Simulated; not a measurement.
input.yaml

```yaml
crystal:
  lattice:
    - [14.0, 0.0, 0.0]
    - [0.0, 14.4, 0.0]
    - [0.0, 0.0, 14.8]
  atoms:
    - { symbol: Sn, position: [0.5, 0.5, 0.5], spin: 2.0 }
  symmetry: { detect: false, time_reversal: true }
hamiltonian:
  xc: pbe
  pseudopotentials:
    kind: paw
    paw:
      Sn: "pseudopotentials/Sn.paw"
basis:
  ecutwfc: 420
  fft_grid_basis: typed
kpoints:
  mp_grid: { grid: [1, 1, 1], shift: [0, 0, 0] }
magnetization:
  spin_polarized: true
scf:
  occupations: { method: fermi_dirac, width: 0.01 }
```

Output

```
Engine: dft, aarch64-unknown-linux-gnu
Pseudopotentials: kind: paw
Pseudopotential: Sn, paw, valence charge 14, recommended cutoff 420 eV (normal) 
Functional definition: PBE
  parameter kappa = 0.804
  parameter beta = 0.06672455060314922
  exchange = pbe_x(kappa = kappa, mu = beta*pi^2/3)
  correlation = pbe_c(beta = beta)
Crystal: 1 atoms, lattice volume = 2983.680 Å³
Basis set: ecut = 420 eV, 58327 PW (Γ)
Bands: 12, of which v1, the nominal top of the filled ones, is band 7 counted from 1 (6 counted from 0)
Symmetry: 1 space group operations
k-points: 1
Non-local potential: Sn, projectors of the file, l = 0: 2, l = 1: 2, l = 2: 2, l = 3: 2
PAW form: soft (Blöchl's): semilocal exchange-correlation on the pseudo side does not see the compensation charge
PAW one-centre angular grid: Sn, 590 points (default); XC on 64 Gauss nodes
Initial density: superposition of atomic densities (neutral atoms: chi_scale 0, normalization atom)
Starting moments: Σ|m| = 2 μB on 1 of 1 site
Initial wavefunctions: pseudopotential atomic-orbital guess
Functional: x = pbe(κ = 0.804, μ = 0.2195149727645171), c = pbe(β = 0.06672455060314922)
iter 1 solved again at ethr=6.39e-6 eV; its pass at ethr=3.10e-3 eV (dr2=8.95e-4 eV) is discarded
SCF iter   1: F=—  HF=-6020.368292 eV  |F-HF|=—  |Δ(HF+E_count)|=         —  Δρ=9.04e-3 (↑9.02e-3 ↓9.04e-3)  dr2=1.32e-3  dr2_m=2.23e0  M=2.000 μB ∫|m|=2.000 μB  β_m=0.30  ethr=6.39e-6  ⟨swp⟩=5.5  Hψ=262  notcnv=0
eigensolver tolerance schedule calibrated: the retry pair's looser diagonalisation under-reported the residual by θ = 0.32 (0.12/decade); ethr = c·dr2/N_el runs at the constant in force after the calibration composes with the one it found (an armed cap, an earlier calibration), c = 6.9e-2
spin=Collinear: Resta preconditioning applied to the charge; magnetization (m = ρ↑ − ρ↓) channel mixes plain (no charge-response kernel on spin).
SCF iter   2: F=—  HF=-6020.699883 eV  |F-HF|=—  |Δ(HF+E_count)|=   3.32e-1  Δρ=6.43e-3 (↑6.43e-3 ↓6.42e-3)  dr2=5.02e-4  dr2_m=1.13e0  M=2.000 μB ∫|m|=2.000 μB  β_m=0.30  ethr=6.39e-6  ⟨swp⟩=7.0  Hψ=79  notcnv=0
spin-set hold released at iteration 2 (site moments show no strong build): the magnetisation degrees of freedom join the quasi-Newton model from the next iteration; the mixer history was kept
SCF iter   3: F=—  HF=-6020.868678 eV  |F-HF|=—  |Δ(HF+E_count)|=   1.69e-1  Δρ=4.58e-3 (↑4.58e-3 ↓4.56e-3)  dr2=4.33e-5  dr2_m=5.71e-1  M=2.000 μB ∫|m|=2.000 μB  β_m=0.06  ethr=2.47e-6  ⟨swp⟩=7.0  Hψ=76  notcnv=0
SCF iter   4: F=—  HF=-6020.930168 eV  |F-HF|=—  |Δ(HF+E_count)|=   6.15e-2  Δρ=3.68e-3 (↑3.68e-3 ↓3.66e-3)  dr2=5.22e-5  dr2_m=3.69e-1  M=2.000 μB ∫|m|=2.000 μB  β_m=0.35  ethr=2.13e-7  ⟨swp⟩=5.5  Hψ=76  notcnv=0
SCF iter   5: F=—  HF=-6021.039530 eV  |F-HF|=—  |Δ(HF+E_count)|=   1.09e-1  Δρ=7.60e-4 (↑7.60e-4 ↓7.45e-4)  dr2=6.83e-5  dr2_m=1.55e-2  M=2.000 μB ∫|m|=2.000 μB  β_m=0.72  ethr=2.13e-7  ⟨swp⟩=9.0  Hψ=102  notcnv=0  defer=1
SCF iter   6: F=—  HF=-6021.044903 eV  |F-HF|=—  |Δ(HF+E_count)|=   5.37e-3  Δρ=1.49e-5 (↑1.49e-5 ↓5.06e-6)  dr2=9.66e-6  dr2_m=1.84e-6  M=2.000 μB ∫|m|=2.000 μB  β_m=0.86  ethr=2.13e-7  ⟨swp⟩=5.0  Hψ=82  notcnv=0  defer=2
SCF iter   7: F=—  HF=-6021.044913 eV  |F-HF|=—  |Δ(HF+E_count)|=   9.85e-6  Δρ=1.06e-5 (↑1.06e-5 ↓2.53e-6)  dr2=8.05e-6  dr2_m=6.63e-7  M=2.000 μB ∫|m|=2.000 μB  β_m=0.66  ethr=4.75e-8  ⟨swp⟩=2.0  Hψ=36  notcnv=0  defer=2
SCF iter   8: F=—  HF=-6021.044911 eV  |F-HF|=—  |Δ(HF+E_count)|=   1.29e-6  Δρ=3.65e-6 (↑3.65e-6 ↓5.04e-7)  dr2=8.19e-7  dr2_m=8.23e-8  M=2.000 μB ∫|m|=2.000 μB  β_m=0.53  ethr=3.96e-8  ⟨swp⟩=3.0  Hψ=38  notcnv=0  defer=2
iter 9 met the thresholds in force, and the SCF goes on: an eigenvalue changes by 5.20 meV, over its tolerance of 0.50 meV (output.eigenvalues, Limitations)
SCF iter   9: F=-6021.044911 eV  HF=-6021.044911 eV  |F-HF|=4.45e-8  |Δ(HF+E_count)|=   8.37e-8  Δρ=7.74e-7 (↑7.74e-7 ↓2.89e-7)  dr2=1.76e-8  dr2_m=2.63e-9  M=2.000 μB ∫|m|=2.000 μB  β_m=0.57  ethr=4.92e-10  ⟨swp⟩=1.5  Hψ=56  notcnv=0
iter 10 met the thresholds in force, and the SCF goes on: an eigenvalue changes by 2.49 meV, over its tolerance of 0.50 meV (output.eigenvalues, Limitations)
SCF iter  10: F=-6021.044911 eV  HF=-6021.044911 eV  |F-HF|=8.64e-9  |Δ(HF+E_count)|=   3.85e-8  Δρ=2.79e-7 (↑2.79e-7 ↓7.94e-8)  dr2=2.19e-9  dr2_m=4.69e-10  M=2.000 μB ∫|m|=2.000 μB  β_m=1.00  ethr=8.65e-11  ⟨swp⟩=1.0  Hψ=64  notcnv=0
Mixer restart at iter 10: flushing history
SCF iter  11: F=-6021.044911 eV  HF=-6021.044911 eV  |F-HF|=1.27e-11  |Δ(HF+E_count)|=   9.14e-9  Δρ=5.29e-8 (↑5.29e-8 ↓1.78e-8)  dr2=1.11e-10  dr2_m=2.59e-11  M=2.000 μB ∫|m|=2.000 μB  ethr=1.08e-11  ⟨swp⟩=1.0  Hψ=64  notcnv=0
SCF 1 converged in 11 iterations: F = -6021.044911 eV  dr2 = 1.11e-10
iteration 11: the least curvature of the free energy that was read at this close is 0.337 (0.893 in the run's own bands): not negative
smearing (spin ↑): bands 6 to 8 share 2.000 electrons (bands counted from 0; each is filled to between 0.6664 and 0.6669 of a full level; at each k-point the levels lie within 1.9e-5 eV, against a smearing width of 0.0100 eV). The entropy term TS of this state is 0.0191 eV
SCF converged after 11 iterations
an eigenvalue changed by more than its tolerance at an iteration that met the thresholds in force, so the SCF went on 2 times, its first undamped step at iteration 10: the last check found none over its tolerance
Magnetization: 2.0000 μB (8.0000 up, 6.0000 down)
Absolute magnetization: 2.0104 μB (∫|ρ↑−ρ↓|, with the PAW one-centre terms)
Spin contamination: 0.0006 ħ² per cell (⟨S²⟩ above its minimum at these occupations)
Per-site moments (μB) at R_I (Å): [(1.9998684165509397, 5.775)]
Free energy (F): -6021.044911 eV
Harris-Foulkes:  -6021.044911 eV  (|F-HF|=1.27e-11)
Internal energy: -6021.025816 eV  (E = F + TS)
E sigma→0 (E₀):  -6021.035364 eV
Entropy (-TS):   -0.019095 eV (-19.095 meV/atom)
Fermi energy:    -4.003613 eV
--- Per-component energies (eV) ---
  E_band       = -283.692063
  E_kinetic    = 184.121072
  E_local      = -2769.390405  (includes V_loc(G=0)·N_el)
  E_nonlocal   = -33.032516
  E_hartree    = 1388.903329
  E_xc         = -380.366610
  E_vxc        = -92.640798  (∫ρ·V_xc dr)
  E_paw        = -4133.358990  (= ΣΔE_a)
  E_vpaw       = -350.555671  (= ΣTr[D̂ρ^β])
  E_aug_tail   = -0.000000  (compensation charges beyond the density's cutoff)
  E_ewald      = -277.901696
  E_smearing   = -0.019095  (= −TS)
  E_closure    = 0.000000  (closes the sum)
  Σ components = -6021.044911   (vs F -6021.044911, Δ=0.00e0)
--- Band table (eV) ---
  k-point 0 ↑: bands = ["-25.6054", "-25.6054", "-25.6053", "-25.6053", "-25.6053", "-10.8231", "-4.0106", "-4.0105", "-4.0105", "-0.5085", "0.4137", "0.4232"]
  k-point 0 ↓: bands = ["-25.4381", "-25.4381", "-25.4380", "-25.4379", "-25.4379", "-9.6312", "-2.7150", "-2.7150", "-2.7149", "0.0273", "0.7102", "0.7829"]
```

Command:

```sh
dft run input.yaml --threads 4 --pin off --max-ram 8192MiB --backend cpu --events-out ev --progress --plain --runs-dir out
```

On 4 threads of Arm Neoverse V1 (shared host) this took about 34 s of wall time and 130 s of CPU time, with 1.6 GiB at the peak.
